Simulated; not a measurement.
An input:

```yaml
crystal:
  lattice:
    - [2.5704565847, 0.0, 0.0]
    - [-1.2852282923, 2.2260807017, 0.0]
    - [0.0, 0.0, 4.1786871249]
  atoms:
    - { symbol: Mn, position: [0.3333333333, 0.6666666667, 0.25], spin: 0.807 }
    - { symbol: Mn, position: [0.6666666667, 0.3333333333, 0.75], spin: -0.807 }
hamiltonian:
  xc: rpbe
  pseudopotentials:
    kind: paw
    paw:
      Mn: "pseudopotentials/Mn.paw"
basis:
  ecutwfc: 420
  fft_grid_basis: typed
kpoints:
  mp_grid: { grid: [24, 24, 13], shift: [0, 0, 0] }
magnetization:
  spin_polarized: true
scf:
  occupations: { method: fermi_dirac, width: 0.05 }
output:
  stress: true
```

and its output:

```
Engine: dft, aarch64-unknown-linux-gnu
Pseudopotentials: kind: paw
Pseudopotential: Mn, paw, valence charge 15, recommended cutoff 420 eV (normal) 
Functional definition: RPBE
  parameter kappa = 0.804
  parameter beta = 0.06672455060314922
  exchange = rpbe_x(kappa = kappa, mu = beta*pi^2/3)
  correlation = pbe_c(beta = beta)
Crystal: 2 atoms, lattice volume = 23.911 Å³
Basis set: ecut = 420 eV, 463 PW (Γ)
Bands: 20, of which v1, the nominal top of the filled ones, is band 15 counted from 1 (14 counted from 0)
Symmetry: 12 space group operations
Space group: P-6m2 (ITA 187), of the structure as read, at distance tolerance 2.9e-5 Å
Magnetic group: BNS 194.267 (UNI 1497), of the structure as read, at distance tolerance 2.9e-5 Å
k-points: 427 of 7488 (time reversal used)
Non-local potential: Mn, projectors of the file, l = 0: 3, l = 1: 2, l = 2: 3, l = 3: 1
PAW form: soft (Blöchl's): semilocal exchange-correlation on the pseudo side does not see the compensation charge
PAW frozen core: Mn, regenerated for the run's functional, and the local potential with it (the file was generated under x = pbe(κ = 0.804, μ = 0.2195149727645171), c = pbe(β = 0.06672455060314922))
PAW one-centre angular grid: Mn, 590 points (default); XC on 64 Gauss nodes
Initial density: superposition of atomic densities (chi_scale 0.1, normalization cell)
Starting moments: Σ|m| = 1.614 μB on 2 of 2 sites
Starting magnetic order: antiferromagnet; an inversion exchanges its spin sublattices: spin-degenerate at every k-point
Initial wavefunctions: pseudopotential atomic-orbital guess
Functional: x = rpbe, c = pbe(β = 0.06672455060314922)
SCF iter   1: F=—  HF=-7807.919160 eV  |F-HF|=—  |Δ(HF+E_count)|=         —  Δρ=8.99e-2 (↑8.99e-2 ↓8.99e-2)  dr2=3.93e0  dr2_m=5.67e-1  M=-0.000 μB ∫|m|=0.574 μB  β_m=0.30  ethr=3.10e-3  ⟨swp⟩=3.4  Hψ=62103  notcnv=0
Mixer restart at iter 1: flushing history
SCF iter   2: F=—  HF=-7805.915731 eV  |F-HF|=—  |Δ(HF+E_count)|=    2.00e0  Δρ=3.23e-2 (↑3.23e-2 ↓3.23e-2)  dr2=6.15e-1  dr2_m=6.49e-2  M=0.000 μB ∫|m|=0.932 μB  β_m=0.37  ethr=3.10e-3  ⟨swp⟩=3.2  Hψ=37591  notcnv=0  defer=140
SCF iter   3: F=—  HF=-7806.063684 eV  |F-HF|=—  |Δ(HF+E_count)|=   1.48e-1  Δρ=2.88e-2 (↑2.88e-2 ↓2.88e-2)  dr2=3.41e-2  dr2_m=1.59e-1  M=-0.000 μB ∫|m|=1.563 μB  β_m=0.65  ethr=2.05e-3  ⟨swp⟩=2.0  Hψ=26534  notcnv=0  defer=140
SCF iter   4: F=—  HF=-7806.631743 eV  |F-HF|=—  |Δ(HF+E_count)|=         —  Δρ=5.51e-2 (↑5.51e-2 ↓5.50e-2)  dr2=4.10e-1  dr2_m=5.19e-1  M=0.000 μB ∫|m|=2.309 μB  β_m=0.65  ethr=1.14e-4  ⟨swp⟩=2.1  Hψ=38720  notcnv=0  defer=102
Mixer restart at iter 4: flushing history
SCF iter   5: F=—  HF=-7806.900196 eV  |F-HF|=—  |Δ(HF+E_count)|=   2.68e-1  Δρ=2.98e-2 (↑2.98e-2 ↓2.98e-2)  dr2=5.16e-1  dr2_m=1.12e-2  M=-0.000 μB ∫|m|=1.897 μB  β_m=0.54  ethr=1.14e-4  ⟨swp⟩=4.1  Hψ=49077  notcnv=0  defer=10
SCF iter   6: F=—  HF=-7806.701970 eV  |F-HF|=—  |Δ(HF+E_count)|=   1.98e-1  Δρ=2.56e-2 (↑2.56e-2 ↓2.55e-2)  dr2=3.15e-2  dr2_m=1.33e-1  M=0.000 μB ∫|m|=2.438 μB  β_m=0.40  ethr=1.14e-4  ⟨swp⟩=3.0  Hψ=44452  notcnv=0  defer=12
SCF iter   7: F=—  HF=-7806.689753 eV  |F-HF|=—  |Δ(HF+E_count)|=   1.22e-2  Δρ=1.13e-2 (↑1.07e-2 ↓1.13e-2)  dr2=1.67e-3  dr2_m=2.62e-2  M=-0.000 μB ∫|m|=2.487 μB  β_m=0.56  ethr=1.05e-4  ⟨swp⟩=2.4  Hψ=28403  notcnv=0  defer=12
SCF iter   8: F=—  HF=-7806.709339 eV  |F-HF|=—  |Δ(HF+E_count)|=   1.96e-2  Δρ=2.69e-3 (↑2.69e-3 ↓2.37e-3)  dr2=5.19e-3  dr2_m=8.38e-5  M=0.000 μB ∫|m|=2.734 μB  β_m=0.60  ethr=5.56e-6  ⟨swp⟩=2.8  Hψ=35866  notcnv=0  defer=12
SCF iter   9: F=—  HF=-7806.710747 eV  |F-HF|=—  |Δ(HF+E_count)|=   1.41e-3  Δρ=3.29e-3 (↑3.29e-3 ↓1.76e-3)  dr2=6.36e-3  dr2_m=1.82e-4  M=-0.002 μB ∫|m|=2.823 μB  β_m=0.45  ethr=5.56e-6  ⟨swp⟩=2.5  Hψ=34257  notcnv=0  defer=9
SCF iter  10: F=—  HF=-7806.709982 eV  |F-HF|=—  |Δ(HF+E_count)|=   7.65e-4  Δρ=8.30e-4 (↑4.47e-4 ↓8.30e-4)  dr2=3.32e-4  dr2_m=2.90e-5  M=-0.001 μB ∫|m|=2.831 μB  β_m=0.73  ethr=5.56e-6  ⟨swp⟩=2.0  Hψ=26842  notcnv=0  defer=4
SCF iter  11: F=—  HF=-7806.709976 eV  |F-HF|=—  |Δ(HF+E_count)|=   6.03e-6  Δρ=4.50e-4 (↑1.85e-4 ↓4.50e-4)  dr2=3.58e-5  dr2_m=1.78e-5  M=-0.000 μB ∫|m|=2.846 μB  β_m=0.86  ethr=1.11e-6  ⟨swp⟩=1.5  Hψ=19848  notcnv=0
SCF iter  12: F=—  HF=-7806.709990 eV  |F-HF|=—  |Δ(HF+E_count)|=   1.36e-5  Δρ=1.11e-4 (↑6.79e-5 ↓1.11e-4)  dr2=3.04e-6  dr2_m=9.42e-7  M=-0.000 μB ∫|m|=2.850 μB  β_m=0.93  ethr=1.19e-7  ⟨swp⟩=2.2  Hψ=22200  notcnv=0
SCF iter  13: F=—  HF=-7806.709990 eV  |F-HF|=—  |Δ(HF+E_count)|=   4.89e-7  Δρ=3.27e-5 (↑2.80e-5 ↓3.27e-5)  dr2=2.63e-7  dr2_m=1.31e-7  M=0.000 μB ∫|m|=2.850 μB  β_m=0.83  ethr=1.01e-8  ⟨swp⟩=2.0  Hψ=22103  notcnv=0
SCF iter  14: F=—  HF=-7806.709990 eV  |F-HF|=—  |Δ(HF+E_count)|=   2.64e-9  Δρ=4.65e-6 (↑2.07e-6 ↓4.65e-6)  dr2=2.15e-9  dr2_m=2.16e-9  M=-0.000 μB ∫|m|=2.850 μB  β_m=0.77  ethr=8.78e-10  ⟨swp⟩=2.0  Hψ=23093  notcnv=0
SCF iter  15: F=-7806.709990 eV  HF=-7806.709990 eV  |F-HF|=8.38e-10  |Δ(HF+E_count)|=   1.81e-9  Δρ=1.12e-6 (↑7.86e-7 ↓1.12e-6)  dr2=9.55e-10  dr2_m=4.03e-11  M=-0.000 μB ∫|m|=2.850 μB  ethr=7.17e-12  ⟨swp⟩=1.6  Hψ=51081  notcnv=0
SCF 1 converged in 15 iterations: F = -7806.709990 eV  dr2 = 9.55e-10
SCF converged after 15 iterations
Magnetization: -0.0000 μB (15.0000 up, 15.0000 down)
Absolute magnetization: 2.8503 μB (∫|ρ↑−ρ↓|, with the PAW one-centre terms)
Spin contamination: 0.9225 ħ² per cell (⟨S²⟩ above its minimum at these occupations)
Per-site moments (μB) at R_I (Å): [(1.3650112403020125, 1.057141187130049), (-1.3650162235352759, 1.057141187130049)]
Free energy (F): -7806.709990 eV
Harris-Foulkes:  -7806.709990 eV  (|F-HF|=8.38e-10)
Internal energy: -7806.688637 eV  (E = F + TS)
E sigma→0 (E₀):  -7806.699313 eV
Entropy (-TS):   -0.021353 eV (-10.677 meV/atom)
Fermi energy:    18.001093 eV
--- Per-component energies (eV) ---
  E_band       = -378.174305
  E_kinetic    = 610.909214
  E_local      = -3350.828381  (includes V_loc(G=0)·N_el)
  E_nonlocal   = 474.840919
  E_hartree    = 1384.436674
  E_xc         = -229.238028
  E_vxc        = -293.186689  (∫ρ·V_xc dr)
  E_paw        = -2604.408436  (= ΣΔE_a)
  E_vpaw       = -588.781677  (= ΣTr[D̂ρ^β])
  E_aug_tail   = -0.000018  (compensation charges beyond the density's cutoff)
  E_ewald      = -4092.301207
  E_core_change = -0.099375  (= ΣΔE_core)
  E_smearing   = -0.021353  (= −TS)
  E_closure    = 0.000000  (closes the sum)
  Σ components = -7806.709990   (vs F -7806.709990, Δ=0.00e0)
--- Stress (GPa, compression-positive) ---
      -11.469530       0.000000       0.000000
       -0.000000     -11.469530       0.000000
        0.000000       0.000000      -9.522351
  P = ⅓ Tr σ = -10.8205 GPa (-108.205 kbar)
```

Time and hardware: the RPBE equation of state behind this (2 atoms in its input) needed 46 s of wall time on 2 threads (processor not recorded). The program was a development build.
